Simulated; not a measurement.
The system is CuO.

```
Cu O
1.0
     0.00000    2.32725    2.32725
     2.32725    0.00000    2.32725
     2.32725    2.32725    0.00000
Cu O
1 1
Direct
  0.00000 0.00000 0.00000
  0.25000 0.25000 0.25000
```

Measurements of this composition are mostly on another form, of space group No. 15.

- Program: an electronic-structure code
- Task: relaxation of cell and atoms
- Functional: PBEsol
- Potentials or basis: all-electron LAPW, scalar-relativistic
- Basis error allowed: 0.002 eV/atom
- k mesh: 8 × 8 × 8
- Occupations: fermi-dirac, width 0.05 eV
- Spin: no spin polarisation

At the start: volume 12.60 Å³/atom.

How do energy, volume and symmetry change on relaxing?

Over 5 steps the energy falls by 88.8 meV/atom and the volume is 11.01 Å³/atom (-12.6 %); space group F-43m (No. 216, to 0.05 Å).

The path:
| step | energy change (eV) | largest force (eV/Å) | volume (Å³) |
| --- | --- | --- | --- |
| 1 | 0.0000 | 0.0000 | 25.21 |
| 2 | -0.1284 | 0.0000 | 23.60 |
| 3 | -0.1726 | 0.0000 | 21.55 |
| 4 | -0.1777 | 0.0000 | 22.02 |
| 5 | -0.1777 | 0.0000 | 22.02 |

Final structure:
```xyz
2
Lattice="0.0000 2.2248 2.2248 2.2248 0.0000 2.2248 2.2248 2.2248 0.0000" Properties=species:S:1:pos:R:3 pbc="T T T"
Cu    0.0000    0.0000    0.0000
O     1.1124    1.1124    1.1124
```

Caveat: the k mesh is thin for a metal, which can move the energy by tens of meV per atom; the run has no spin polarisation.

Time and hardware: the PBEsol cell relaxation behind this (2 atoms in its input) took 54 s of wall time on one thread of AMD EPYC (Zen 3), with a peak memory of 0.3 GiB. The command was `dft run input.yaml --threads 1 --pin off --max-ram 3072MiB --backend cpu --events-out ev --progress --plain --runs-dir out`. The host was shared, and the program was a development build.
